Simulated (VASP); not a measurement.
Set up this calculation in VASP 6.6.1, as the native input.

| Item | Value |
| --- | --- |
| Task | single point |
| Functional | HSE06 |
| Potentials or basis | VASP PAW PBE potentials, release 64 (Sr_sv, Te) |
| Cutoff | 520 eV |
| k mesh | 4 × 4 × 4 |
| Occupations | gaussian, width 0.01 eV |
| Spin | no spin polarisation |
| Dipole correction | no |
| Exchange at q = 0 | truncated |
| Grid for exact exchange (PRECFOCK) | Normal |
| Screening parameter | 0.2079 1/A |
| Further INCAR settings | ALGO = Normal; EDIFF = 1e-06; NBANDS = 15 |

The system is SrTe.

```xyz
2
Lattice="0.0000 3.5274 3.5274 3.5274 0.0000 3.5274 3.5274 3.5274 0.0000" Properties=species:S:1:pos:R:3 pbc="T T T"
Sr    0.0000    0.0000    0.0000
Te    1.7637    1.7637    1.7637
```

The cell was built by a generator and needn't be a form met in nature.

The cell isn't the ideal one: hydrostatic strain -5.3%.

These files were run (other wordings do the same):

POSCAR

```
SrTe
1.0
    0.0000000000      3.5274157162      3.5274157162
    3.5274157162      0.0000000000      3.5274157162
    3.5274157162      3.5274157162      0.0000000000
Sr Te
1 1
Direct
    0.0000000000      0.0000000000      0.0000000000
    0.2500000000      0.2500000000      0.2500000000
```

INCAR.step1

```
SYSTEM = SrTe
PREC = Accurate
ENCUT = 520
EDIFF = 1E-5
ISMEAR = 0
SIGMA = 0.01
LREAL = .False.
LASPH = .True.
NELM = 100
ALGO = Normal
ISIF = 2
LWAVE = .True.
GGA = PE
NBANDS = 15
```

INCAR.step2

```
SYSTEM = SrTe
PREC = Accurate
ENCUT = 520
EDIFF = 1E-6
ISMEAR = 0
SIGMA = 0.01
LREAL = .False.
LASPH = .True.
NELM = 100
ALGO = Normal
ISIF = 2
LWAVE = .False.
LCHARG = .True.
GGA = PE
LHFCALC = .True.
HFSCREEN = 0.2079
PRECFOCK = Normal
LELF = .True.
LVHAR = .True.
ISTART = 1
NBANDS = 15
```

KPOINTS

```
Automatic mesh
0
Gamma
  4 4 4
  0 0 0
```

Potentials or basis: VASP PAW PBE potentials, release 64 (Sr_sv, Te).

Launch:

```bash
$ cat potpaw_PBE.64/Sr_sv/POTCAR potpaw_PBE.64/Te/POTCAR > POTCAR
$ cp INCAR.step1 INCAR
$ mpirun -np 1 vasp_std > vasp.out
$ cp INCAR.step2 INCAR
$ mpirun -np 1 vasp_std > vasp.out
```

Results of the run:

The pressure is 5.1 GPa and the band gap on the k mesh is 3.86 eV, direct.

Caveat: the PAW data sets were made with another functional, which shifts forces and pressure a little; spin-orbit coupling is left out, which moves the levels of the heavy elements.

Run time: 7.8 min on 1 thread of Intel(R) Xeon(R) Platinum 8559C (Emerald Rapids), on a shared host, peak memory 0.35 GiB.
